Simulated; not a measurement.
An ordered 4-atom cell of KLiI₂ on the rocksalt lattice (R-3m) at its r2SCAN geometry, run at 3 levels of theory. The cell comes from a prototype generator: it can be a known phase or a hypothetical one. Spin polarisation is off.

The r2SCAN input:
```yaml
crystal:
  lattice:
    - [2.28623515, 1.3199584793, 7.8059092396]
    - [-2.28623515, 1.3199584793, 7.8059092396]
    - [0.0, -2.6399169585, 7.8059092396]
  atoms:
    - { symbol: Li, position: [1.0, 0.0, 0.0] }
    - { symbol: K, position: [0.5, 0.5, 0.5] }
    - { symbol: I, position: [0.2630815156, 0.2630815156, 0.2630815156] }
    - { symbol: I, position: [0.7369184844, 0.7369184844, 0.7369184844] }
kpoints:
  mp_grid: { grid: [6, 6, 6] }
  band_path:
    path:
      - [0.0, 0.0, 0.0]
      - [0.5, 0.5, 0.5]
      - [0.8142707267, 0.1857292733, 0.5]
      - [0.5, -0.1857292733, 0.1857292733]
      - [0.5, 0.0, 0.0]
      - [0.3428646367, -0.3428646367, 0.0]
      - [0.6571353633, 0.0, 0.3428646367]
      - [0.5, 0.0, 0.5]
      - [-0.0625, -0.0625, -0.020833]
    npoints: 1
hamiltonian:
  xc: r2scan
scf:
  occupations: { method: fixed }
  n_extra_bands: 5
output:
  forces: true
  stress: true
  eigenvalues: true
  write_density: true
  write_potential: true
  elf: true
  volumetric_format: npy
```

Main results, then, where recorded, the levels near the gap in eV from the Fermi energy (columns number the bands from 0), one row a point of the path (Γ, T, H₂, H₀, L, S₀, S₂, F, (-0.062, -0.062, -0.021)):
```
Crystal: 4 atoms, lattice volume = 141.337 Å³
Symmetry: 12 space group operations
Space group: R-3m (ITA 166)
```
```
Basis set: ecut = 500 eV, 3587 PW (Γ), FFT grids on a1−a2, a2, −a2+a3
Bands: 28, of which v1, the nominal top of the filled ones, is band 23 counted from 1 (22 counted from 0)
k-points: 32 of 216
Free energy (F): -16809.677181 eV
Fermi energy:    2.791083 eV
--- Forces (eV/Å), atoms counted from 1 ---
  atom   1  Li      0.00000      0.00000      0.00000
  atom   2  K       0.00000      0.00000      0.00000
  atom   3  I       0.00000      0.00000    -0.00006
  atom   4  I       0.00000      0.00000      0.00006
--- Stress (GPa, compression-positive) ---
       -0.002076       0.000000       0.000000
        0.000000      -0.002076       0.000000
        0.000000       0.000000      -0.003305
  P = ⅓ Tr σ = -0.0025 GPa (-0.025 kbar)
```
```tsv
band_20	band_21	band_22	band_23	band_24	band_25
-0.039	0.000	0.000	4.559	5.570	6.774
-0.200	-0.121	-0.121	5.460	5.834	6.172
-1.102	-0.472	-0.429	6.079	6.432	7.276
-1.102	-0.472	-0.429	6.079	6.432	7.276
-0.840	-0.541	-0.240	5.812	6.196	6.890
-1.120	-0.491	-0.429	6.066	6.667	7.051
-1.120	-0.491	-0.429	6.066	6.667	7.051
-0.715	-0.411	-0.285	5.363	5.690	5.705
-0.067	-0.033	0.000	4.625	5.616	6.793
```

With r2SCAN the gap is 4.56 eV and direct, at Γ.

Question: In the first input these blocks are replaced (the band path and keys that only write files left aside):
```yaml
kpoints:
  mp_grid: { grid: [4, 4, 4] }
hamiltonian:
  xc: hse06
```
What comes out?

Answer:
```
Basis set: ecut = 420 eV, 2811 PW (Γ), FFT grids on a1−a3, a2−a3, a3
Bands: 28, of which v1, the nominal top of the filled ones, is band 23 counted from 1 (22 counted from 0)
k-points: 13 of 64
Exchange kernel: α = 0.2500, screened, ω = 0.2079 Å⁻¹, Wigner–Seitz truncation, v(0) = 1043.2478 eV·Å³, q-mesh 4×4×4
hybrid outer 1: dexx = +4.947e-3 eV, tail = 1.33e-5 eV
hybrid outer 2: dexx = +1.213e-7 eV, tail = 3.89e-9 eV, Δε = 2.46e-3 eV, ΔF = 1.13e-3 eV/Å
Free energy (F): -16784.177334 eV
Fermi energy:    2.418973 eV
--- Forces (eV/Å), atoms counted from 1 ---
  atom   1  Li      0.00000      0.00000      0.00000
  atom   2  K       0.00000      0.00000      0.00000
  atom   3  I       0.00000      0.00000      0.05441
  atom   4  I       0.00000      0.00000    -0.05441
--- Stress (GPa, compression-positive) ---
        0.067209       0.000000       0.000000
        0.000000       0.067209       0.000000
        0.000000       0.000000       0.036190
  P = ⅓ Tr σ = 0.0569 GPa (0.569 kbar)
```
```tsv
band_20	band_21	band_22	band_23	band_24	band_25
-0.045	0.000	0.000	4.849	5.917	7.309
-0.206	-0.126	-0.126	5.788	6.129	6.685
-1.165	-0.498	-0.452	6.545	6.868	7.677
-1.165	-0.498	-0.452	6.545	6.868	7.677
-0.890	-0.569	-0.250	6.283	6.562	7.295
-1.184	-0.518	-0.452	6.522	7.157	7.414
-1.184	-0.518	-0.452	6.522	7.157	7.414
-0.762	-0.431	-0.295	5.866	6.041	6.077
-0.072	-0.035	0.000	4.918	5.964	7.325
```
HSE06 gives an indirect gap of 4.849 eV, from k = (-0.062, -0.062, -0.021) to Γ; the least direct gap is 4.849 eV at Γ. Least and direct gap differ so little that the kind isn't settled. The mean stress, +0.1 GPa, is small, and the program warns that its thresholds are loose for a hybrid's stress.

PBE0. Against the first input these blocks differ (the band path and keys that only write files left aside):
```yaml
kpoints:
  mp_grid: { grid: [4, 4, 4] }
hamiltonian:
  xc: pbe0
```

```
Basis set: ecut = 420 eV, 2811 PW (Γ), FFT grids on a1−a3, a2−a3, a3
Bands: 28, of which v1, the nominal top of the filled ones, is band 23 counted from 1 (22 counted from 0)
k-points: 13 of 64
hybrid outer 1: dexx = +7.118e-3 eV, tail = 1.57e-5 eV
hybrid outer 2: dexx = +2.894e-7 eV, tail = 8.18e-9 eV, Δε = 2.52e-3 eV, ΔF = 8.34e-3 eV/Å
hybrid outer 3: dexx = +2.835e-10 eV, tail = 1.99e-10 eV, Δε = 4.75e-5 eV, ΔF = 4.87e-5 eV/Å
Free energy (F): -16782.678015 eV
Fermi energy:    2.047844 eV
--- Forces (eV/Å), atoms counted from 1 ---
  atom   1  Li      0.00000      0.00000      0.00000
  atom   2  K       0.00000      0.00000      0.00000
  atom   3  I       0.00000      0.00000      0.05618
  atom   4  I       0.00000      0.00000    -0.05618
--- Stress (GPa, compression-positive) ---
        0.024661       0.000000       0.000000
        0.000000       0.024661       0.000000
        0.000000       0.000000       0.002487
  P = ⅓ Tr σ = 0.0173 GPa (0.173 kbar)
```
```tsv
band_20	band_21	band_22	band_23	band_24	band_25
-0.043	0.000	0.000	5.527	6.605	8.031
-0.208	-0.130	-0.130	6.478	6.819	7.407
-1.194	-0.511	-0.463	7.253	7.579	8.404
-1.194	-0.511	-0.463	7.253	7.579	8.404
-0.909	-0.586	-0.256	6.987	7.269	8.018
-1.214	-0.531	-0.464	7.230	7.869	8.137
-1.214	-0.531	-0.464	7.230	7.869	8.137
-0.779	-0.440	-0.302	6.568	6.747	6.767
-0.072	-0.035	0.000	5.597	6.653	8.048
```

With PBE0 the valence top lies at k = (-0.062, -0.062, -0.021) and the conduction bottom at Γ, 5.526 eV higher; the smallest vertical gap, at Γ, is 5.527 eV. Least and direct gap differ so little that the kind isn't settled. The mean stress, 0.0 GPa, is small, and the program warns that its thresholds are loose for a hybrid's stress.

The hybrids run on coarser meshes, which limits their stresses and small splittings of levels.

Totals of different functionals can't be compared.

No spin-orbit coupling is included; it can move band edges with weight on the heavy atoms by tenths of an eV.

Wall-clock times with 4 atoms in the input: PBE band structure, 20 s; r2SCAN single point, 33 s; PBE relaxation, 66 s; r2SCAN relaxation, 1.8 min; PBE0 single point, 6.9 min; HSE06 single point, 8.1 min. They ran on 2 threads (processor not recorded). Launch command: `dft run input.yaml --threads 2 --pin off --max-ram 2211MiB --backend cpu --events-out ev --progress --plain --runs-dir out`. Each time covers all that its run computed. The program was a development build.
